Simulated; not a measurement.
This input for ZrSi (CrB-type structure) was spoiled on purpose:

```yaml
crystal:
  lattice:
    - [1.32189667, -3.4863771, 0.0]
    - [1.32189667, 3.4863771, 0.0]
    - [0.0, 0.0, 2.63619242]
  atoms:
    - { symbol: Zr, position: [0.8548547091, 0.1451452909, 0.25] }
    - { symbol: Zr, position: [0.1451452909, 0.8548547091, 0.75] }
    - { symbol: Si, position: [0.5789163636, 0.4210836364, 0.25] }
    - { symbol: Si, position: [0.4210836364, 0.5789163636, 0.75] }
basis:
  ecutwfc: 420
  ecutrho_ratio: 4
kpoints:
  mp_grid: { grid: [10, 10, 10] }
hamiltonian:
  xc: pbe
scf:
  occupations: { method: gaussian, width: 0.05 }
  max_iter: 50
output:
  forces: true
  stress: true
```

Launched as:
```sh
dft run input.yaml --threads 2 --pin off --max-ram 2662MiB --backend cpu --events-out ev --progress --plain --runs-dir out
```

Q: What is wrong with it?

A: A lattice far too small. Against the sound input: crystal.lattice: [[1.32189667, -3.4863771, 0.0], [1.32189667, 3.4863771, 0.0], [0.0, 0.0, 2.63619242]] (the cap on iterations is only a precaution).

What the program printed:

SCF trace (energy estimate counted from the last row):
```tsv
iteration	ΔE (eV)	density residual (eV)
1	-0.875	1.35e1
2	-7.226	2.48e1
3	-0.114	1.21e0
4	0.028	1.87e-2
5	6.2e-04	6.21e-4
6	1.9e-05	3.25e-5
7	0.000	9.84e-7
8	0.000	1.70e-8
```

```
SCF 1 converged in 8 iterations: F = -9575.313214 eV  dr2 = 1.70e-8
SCF converged after 8 iterations
Free energy (F): -9575.313214 eV
E sigma→0 (E₀):  -9575.312793 eV
Entropy (-TS):   -0.000842 eV (-0.210 meV/atom)
Fermi energy:    40.557298 eV
--- Forces (eV/Å), atoms counted from 1 ---
  atom   1  Zr     0.00000000     8.54841585     0.00000000
  atom   2  Zr     0.00000000    -8.54841585     0.00000000
  atom   3  Si     0.00000000    -9.26593082     0.00000000
  atom   4  Si     0.00000000     9.26593082     0.00000000
--- Stress (GPa, compression-positive) ---
      973.935516       0.000000       0.000000
        0.000000    1062.613020       0.000000
        0.000000       0.000000    1056.765773
  P = ⅓ Tr σ = 1031.1048 GPa (10311.048 kbar)
```

The run converged all the same; its pressure of 1031 GPa shows the fault against the sound run's. Its energy lies 16940 meV/atom from the sound one. Run time: 7.4 s on 2 threads of Arm Neoverse N1, on a shared host, peak memory 0.36 GiB. The run before the change (PBE, 420 eV, 10×10×10 mesh) gave:

| run | P (GPa) | gap on the mesh (eV) | cell moment (μB) | largest force component (eV/Å) |
| --- | --- | --- | --- | --- |
| sound | 0.0 | metal | – | 0.000 |
| spoiled | 1031.1 | metal | – | 9.266 |

The start was a prototype's sites filled with these elements; the Crystallography Open Database holds the compound in this structure.
